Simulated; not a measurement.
Structure: Ti3SnO8 on the sites of the anatase structure (relaxed group Cm), at its r2SCAN minimum. Space group Cm (No. 8), monoclinic; a = 10.581 Å, b = 3.823 Å, c = 7.626 Å, β = 110.8° in the conventional setting, 12.02 Å³ an atom. Ti is surrounded by 6 O at 1.89–2.04 Å and 1 Ti at 3.07 Å; Ti is surrounded by 6 O at 1.88–2.07 Å and 3 Ti at 3.06–3.07 Å; O is surrounded by 3 Ti at 1.96–1.97 Å; O is surrounded by 2 Ti at 1.93–1.95 Å and 1 Sn at 2.04 Å; O is surrounded by 3 Ti at 1.89–2.07 Å; Ti is surrounded by 6 O at 1.94–2.04 Å and 2 Ti at 3.06 Å; Sn is surrounded by 6 O at 1.98–2.11 Å (further sites aren't listed).

```xyz
12
Lattice="5.2902 -1.9117 0.0495 5.2902 1.9117 0.0495 -2.7686 0.0000 7.1056" Properties=species:S:1:pos:R:3 pbc="T T T"
Ti    0.0246    0.0000    0.0866
Ti    1.6198    0.0000    2.7043
O     3.4596    0.0000    3.4140
O     1.8437    0.0000    0.7880
O    -0.3075    0.0000    1.9492
O     7.3129    0.0000    2.8952
Ti   -1.4434    0.0000    3.5291
Sn    0.2352    0.0000    6.2130
O     2.1726    0.0000    7.0430
O     0.4855    0.0000    4.2066
O    -1.6864    0.0000    5.4530
O     6.0109    0.0000    6.4745
```

4 runs of a plane-wave code on this cell differ in the functional (and in the settings that go with it). Levels are in eV from each run's valence top; v1 is the last filled band, c1 the first empty one.

Run A, mean stress +5.3 GPa (compression positive):

| point | v2 | v1 | c1 | c2 |
| --- | --- | --- | --- | --- |
| Γ | -0.44 | -0.44 | 2.44 | 3.15 |
| C | -0.23 | -0.10 | 3.27 | 3.35 |
| Y₂ | -0.22 | -0.20 | 2.51 | 3.05 |
| M₂ | -0.55 | -0.45 | 2.88 | 3.17 |

Run B, mean stress 0.0 GPa (compression positive):

| point | v2 | v1 | c1 | c2 |
| --- | --- | --- | --- | --- |
| Γ | -0.46 | -0.46 | 2.82 | 3.52 |
| C | -0.23 | -0.10 | 3.64 | 3.73 |
| Y₂ | -0.24 | -0.21 | 2.89 | 3.42 |
| M₂ | -0.57 | -0.47 | 3.25 | 3.53 |

Run C, mean stress -2.3 GPa (compression positive):

| point | v2 | v1 | c1 | c2 |
| --- | --- | --- | --- | --- |
| Γ | -0.47 | -0.46 | 4.74 | 5.56 |
| C | -0.20 | -0.10 | 5.68 | 5.78 |
| Y₂ | -0.22 | -0.19 | 4.83 | 5.43 |
| M₂ | -0.58 | -0.47 | 5.23 | 5.53 |

Run D, mean stress -2.2 GPa (compression positive):

| point | v2 | v1 | c1 | c2 |
| --- | --- | --- | --- | --- |
| Γ | -0.47 | -0.47 | 3.98 | 4.79 |
| C | -0.20 | -0.10 | 4.90 | 5.01 |
| Y₂ | -0.23 | -0.20 | 4.07 | 4.66 |
| M₂ | -0.58 | -0.48 | 4.46 | 4.76 |

Question: Match the runs to PBE, r2SCAN, HSE06, PBE0.

Answer: A is PBE, B is r2SCAN, C is PBE0, D is HSE06. In order of the gap: PBE 2.44, r2SCAN 2.82, HSE06 3.98, PBE0 4.74 eV. The stress vanishes for r2SCAN, which relaxed the cell.

Values at 0 K without nuclear motion; spin polarisation is off, and the phase may be a hypothetical one.

No spin-orbit coupling is included; it can move band edges with weight on the heavy atoms by tenths of an eV.

The stress of a hybrid is loosely converged in these runs.

The meshes of the hybrids are coarse, so their gaps aren't converged to the digits shown.

Wall times with 12 atoms in the input: PBE band structure, 13 s; r2SCAN single point, 23 s; r2SCAN relaxation, 36 s; PBE relaxation, 40 s; PBE0 single point, 65 s; HSE06 single point, 85 s. They ran on one NVIDIA H100 GPU, with 2 threads of AMD EPYC 7R13 (Zen 3). This isn't a like-for-like benchmark. The hosts were shared with other jobs. The program was a development build.
